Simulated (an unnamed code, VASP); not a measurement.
# Mn: VASP beside the unnamed code

```
Mn
1.0
     0.00000    2.44119    2.44119
     2.44119    0.00000    2.44119
     2.44119    2.44119    0.00000
Mn
2
Direct
  0.50000 0.50000 0.50000
  0.75000 0.75000 0.75000
```

Alike in both runs: functional PBEsol; k mesh 20 × 20 × 20; occupations gaussian, width 0.1 eV; no spin polarisation.

The unnamed code relaxed the structure, and its values are those at the end. VASP's run is a single point on that final structure, the one shown.

|  | VASP | unnamed code |
| --- | --- | --- |
| version | VASP 6.6.1 | unnamed code |
| potentials or method | VASP PAW PBE potentials, release 64 (Mn_pv) | scalar-relativistic, plane waves, PAW |
| plane-wave cutoff (eV) | 520 | 420 |
| valence electrons in the cell | 26 | 30 |

```csv
,VASP,unnamed code,unnamed code less VASP
gap on the k mesh at the Fermi level (eV),none,none,-
pressure (GPa),0.7,0.0,-0.62
```

A gap of «none» marks a metal or a gap that the smearing closes. The two sets of potentials don't hold the same shells in valence.

Caveats: the PAW data sets were made with another functional, which shifts forces and pressure a little (VASP); the run has no spin polarisation. Spin polarisation is off, so any magnetic state and its effect on volume and gap are missing.
